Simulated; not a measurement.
Method: DFT PBE, scalar-relativistic, plane waves, PAW, and for the lanthanide a 4f-in-core norm-conserving potential. All cells share a 660 eV cutoff and Γ-centred k meshes spaced at most about 0.3 Å⁻¹ (about 0.25 or finer for metals, 2π included). No spin polarisation in the final relaxations.

All energies are static (0 K, no zero-point motion). All come from trial cells, and lower structures may exist.

Question: Which of these relaxed structures of Pr2F3 is the lowest in energy?
1.

```xyz
5
Lattice="3.3913 0.0000 0.0000 0.0000 3.3913 0.0000 0.0000 0.0000 7.7834" Properties=species:S:1:pos:R:3 pbc="T T T"
Pr    1.6957    1.6957    1.7306
Pr    1.6957    1.6957    6.0529
F     0.0000    0.0000    2.5210
F     0.0000    0.0000    5.2624
F     0.0000    0.0000    0.0000
```

2.

```xyz
5
Lattice="3.8195 0.0000 0.0000 -1.9097 3.3077 0.0000 0.0000 0.0000 6.9274" Properties=species:S:1:pos:R:3 pbc="T T T"
Pr    1.9097    1.1026    5.4352
Pr    0.0000    2.2052    1.4922
F     1.9097    1.1026    2.7473
F     0.0000    2.2052    4.1801
F     0.0000    0.0000    0.0000
```

3.

```xyz
5
Lattice="4.7883 0.0000 0.0000 0.0000 4.7883 0.0000 0.0000 0.0000 4.7883" Properties=species:S:1:pos:R:3 pbc="T T T"
Pr    2.3942    2.3942    2.3942
Pr    0.0000    0.0000    0.0000
F     2.3942    0.0000    0.0000
F     0.0000    2.3942    0.0000
F     0.0000    0.0000    2.3942
```

4.

```xyz
5
Lattice="3.7857 0.0000 0.0000 0.0000 3.7857 0.0000 0.0000 0.0000 6.4345" Properties=species:S:1:pos:R:3 pbc="T T T"
Pr    1.8928    0.0000    1.5335
Pr    0.0000    1.8928    4.9009
F     0.0000    1.8928    2.4611
F     1.8928    0.0000    3.9734
F     1.8928    1.8928    0.0000
```

Answer: 4. It has space group P-4m2 (No. 115); the next, 2, with the La2O3 (A sesquioxide) type, space group P-3m1 (No. 164), lies 105 meV/atom higher. Counting F atoms around Pr (those within 1.25 times the shortest such distance or 1.15 times the sum of covalent radii, 1.27 where that leaves under three; a plus sign parts nearer from farther groups), the lowest has Pr 3+4 and the next has Pr 7.

In P-4m2, P-3m1, P4/mmm, Pm-3m an odd number of valence electrons (the lanthanide is held trivalent, its 4f shell in the core) allows no gap without spin; another valence of the lanthanide, a larger cell or a magnetic state could open one. A magnetic state wasn't ruled out in cells without spin, among them P-3m1, Pm-3m. Cells relaxed within their symmetry can be saddle points. Some candidate types were left out of the draw beforehand, so a known form may be missing.

The lanthanide is trivalent by construction, without f bands, f moments or other valences.

Cost: 4 of the runs behind this (PBE cell relaxation; inputs of 5 atoms) took 46 s to 3.4 min of wall time each, on one thread of Intel Xeon at 2.7 GHz. Launch command: `dft run input.yaml --threads 1 --pin off --max-ram 2560MiB --backend cpu --events-out ev --progress --plain --runs-dir out`. The hosts were shared, so the times are rough. The program was a development build.
